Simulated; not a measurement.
**Relaxing ScB2**

Theory: DFT PBE, scalar-relativistic, plane waves, PAW. Cutoff 420 eV, Γ-centred k mesh, Gaussian smearing, no spin polarisation in the final step.

ScB2 was placed on the MoSi2 (C11b) structure type (I4/mmm, No. 139), with Sc in place of Mo, B in place of Si, at a guessed volume.

```
Sc B
1.0
    -1.42260    1.42260    3.48982
     1.42260   -1.42260    3.48982
     1.42260    1.42260   -3.48982
Sc B
1 2
Direct
  0.00000 0.00000 0.00000
  0.66500 0.66500 0.00000
  0.33500 0.33500 0.00000
```

Cell and atoms relax at zero pressure; the relaxation can't lower the symmetry of the start. After a coarse first stage the cell is made exact in the group found at 0.06 Å.

Energies over the elements count from the elements' standard structures at the same level, with no empirical corrections.

**Question.** Which crystal results?

**Answer.** It keeps I4/mmm (No. 139). The result has the MoSi2 (C11b) structure. Conventional cell: a = 2.691 Å, c = 8.600 Å. Sc is coordinated by 2 B at 2.47 Å, 8 B at 2.64 Å and 4 Sc at 2.69 Å; B is coordinated by 4 B at 2.01 Å.

```xyz
3
Lattice="-1.3453 1.3453 4.3001 1.3453 -1.3453 4.3001 1.3453 1.3453 -4.3001" Properties=species:S:1:pos:R:3 pbc="T T T"
Sc    0.0000    0.0000    0.0000
B     0.0000    0.0000    6.1271
B     0.0000    0.0000    2.4731
```

**Question.** What are its volume, energy, density and gap?

**Answer.** The volume per atom is 10.38 Å³ and the density is 3.55 g/cm³. The energy over the elements is 0.45 eV/atom. The gap on the 24×24×24 mesh is 0 eV (a metal).

The final run used a 24×24×24 mesh on its 3-atom cell and 0.10 eV smearing. The k mesh leaves about 4 meV/atom of noise in metals. Symmetry constrained the relaxation, so the result can be a saddle point. The steps took about 2.1 core-minutes in all.